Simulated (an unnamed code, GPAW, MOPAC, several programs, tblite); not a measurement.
**ZnBrI (Janus 1T monolayer) from semi-empirical methods to plane-wave DFT**

ZnBrI as a Janus 1T monolayer, relaxed with r2SCAN in the unnamed code, was computed with several methods. The sheet's in-plane cell has a = 3.930 Å, b = 3.930 Å (γ = 120.0°), and its outermost atoms lie 3.07 Å apart along the normal. Zn has 3 Br at 2.68 Å and 3 I at 2.81 Å; Br has 3 Zn at 2.68 Å; I has 3 Zn at 2.81 Å. (Calculated; spin-unpolarised; the phase may be known or hypothetical.)

```xyz
3
Lattice="3.9304 0.0000 0.0000 -1.9652 3.4039 0.0000 0.0000 0.0000 29.7531" Properties=species:S:1:pos:R:3 pbc="T T F"
Zn    0.0000    0.0000    9.0749
Br    0.0000    2.2692   10.4998
I     1.9652    1.1346    7.4253
```
Periodic in the plane only; c spans the vacuum.

Gaps and times are for a single point on this cell. Times are rough, from shared hosts (Arm Neoverse V1), and each method has its own mesh and cell size. PM6 (MOPAC), PM7 (MOPAC), GFN1-xTB (tblite), GFN2-xTB (tblite) treat a cluster of cells at its zone centre, which samples few k points: where these miss a band edge, the gap comes out too large for that reason alone. Gaps from k meshes are read at a limited set of points (mesh, symmetry points, PBE's band edges), so each method's own least gap may be somewhat smaller. xTB and the PM methods were fitted mostly to molecules, and can miss a solid's gap by electronvolts. Minimal bases can be far off for gaps. GLLB-SC's gap includes the derivative discontinuity. d marks a direct gap, i an indirect one (no mark: not told apart), a dash a value that wasn't computed or didn't pass its checks.

```json
{"method": "PM7 (MOPAC)", "kind": "semi-empirical", "gap (eV)": "9.45", "atoms computed": "27"}
{"method": "PM6 (MOPAC)", "kind": "semi-empirical", "gap (eV)": "5.89", "atoms computed": "27"}
{"method": "GFN1-xTB (tblite)", "kind": "tight binding", "gap (eV)": "3.25", "atoms computed": "27"}
{"method": "GFN2-xTB (tblite)", "kind": "tight binding", "gap (eV)": "3.83", "atoms computed": "27"}
{"method": "light PBE (260 eV and a coarse mesh)", "kind": "light plane-wave", "gap (eV)": "2.22 i", "atoms computed": "3", "processor time": "5.5 s"}
{"method": "PBE/single zeta (GPAW)", "kind": "small basis", "gap (eV)": "2.90 d", "atoms computed": "3"}
{"method": "PBE", "kind": "semilocal", "gap (eV)": "2.19 i", "atoms computed": "3", "processor time": "24 s"}
{"method": "r2SCAN", "kind": "semilocal", "gap (eV)": "2.64 i", "atoms computed": "3", "processor time": "62 s"}
{"method": "GLLB-SC (GPAW)", "kind": "model potential", "gap (eV)": "3.30", "atoms computed": "3"}
```

Against r2SCAN (2.64 eV) and with closed or daggered gaps left aside, the nearest gap at the points sampled is that of PBE/single zeta (GPAW) (+0.26 eV) and the farthest that of PM7 (MOPAC) (+6.81 eV). r2SCAN is only a yardstick of convenience: semilocal gaps usually lie below measured ones, which GLLB-SC and hybrids aim to mend.

Spin-orbit coupling is left out, which matters wherever the heavy atoms make up the band edges.
